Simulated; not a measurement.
# LaOF: the cost of one run

Computed with an electronic-structure code (DFT PBE with spin–orbit coupling, plane waves, PAW, unless a step's input says otherwise).

7 further runs of the same task are left out: 7 set aside as unsound or not needed.

**1. Starting point**

It takes space group P4/nmm (No. 129, tetragonal). The conventional cell has a = 4.020 Å, b = 4.020 Å, c = 6.017 Å, α = 90.00°, β = 90.00°, γ = 90.00°. Around La (site symmetry 4mm) lie 4 O at 2.36 Å and 1 F at 2.43 Å. Around O (site symmetry -4m2) lie 4 La at 2.36 Å. F (site symmetry 4mm) has 1 La at 2.43 Å as nearest neighbours.

Coordinates:

```
La O F
1.0
     4.02049    0.00000    0.00000
     0.00000    4.02049    0.00000
     0.00000    0.00000    6.01718
La O F
2 2 2
Direct
  0.50000 0.00000 0.20603
  0.00000 0.50000 0.79397
  0.00000 0.00000 0.00000
  0.50000 0.50000 0.00000
  0.50000 0.00000 0.60976
  0.00000 0.50000 0.39024
```

Origin of the cell: volume kept, shape and atoms relaxed. At PBE, without spin–orbit coupling, an earlier run found 0.75 GPa for this cell of 16.211 Å³/atom (8×8×4 mesh), mesh gap 4.38 eV.

**2. Spin-orbit coupling: bands, spin texture**

File input.yaml:

```yaml
crystal:
  lattice:
    - [4.020488483, 0.0, 0.0]
    - [0.0, 4.020488483, 0.0]
    - [0.0, 0.0, 6.0171757314]
  atoms:
    - { symbol: La, position: [0.5, 0.0, 0.2060346902] }
    - { symbol: La, position: [0.0, 0.5, 0.7939653098] }
    - { symbol: O, position: [0.0, 0.0, 0.0] }
    - { symbol: O, position: [0.5, 0.5, 0.0] }
    - { symbol: F, position: [0.5, 0.0, 0.6097578263] }
    - { symbol: F, position: [0.0, 0.5, 0.3902421737] }
basis:
  ecutwfc: 420
  ecutrho_ratio: 4
kpoints:
  mp_grid: { grid: [6, 6, 4] }
  band_path:
    path:
      - [[0.0, 0.0, 0.0], [0.0, 0.5, 0.0], [0.5, 0.5, 0.0], [0.0, 0.0, 0.0], [0.0, 0.0, 0.5], [0.0, 0.5, 0.5], [0.5, 0.5, 0.5], [0.0, 0.0, 0.5]]
      - [[0.0, 0.5, 0.0], [0.0, 0.5, 0.5]]
      - [[0.5, 0.5, 0.0], [0.5, 0.5, 0.5]]
    npoints: 10
hamiltonian:
  xc: pbe
scf:
  occupations: { method: gaussian, width: 0.05 }
output:
  forces: true
  stress: true
  eigenvalues: true
  populations: true
  hubbard: { sites: [{ species: La, l: f }] }
  eigenstates:
    nscf_kmesh: { grid: [8, 8, 6] }
    de_dk: true
    e_range: [-2.5, 6.884059432687]
  write_density: true
  write_potential: true
  elf: true
  volumetric_format: npy
magnetization:
  noncollinear: true
  spin_orbit: true
```

Command:

```
> dft run input.yaml --threads 8 --pin off --max-ram 15360MiB --backend cpu --events-out ev --progress --plain --runs-dir out
```

What time and memory should one allow on 8 threads of Arm Neoverse N1, shared host?

About 74 s, with a peak of 1.4 GiB.
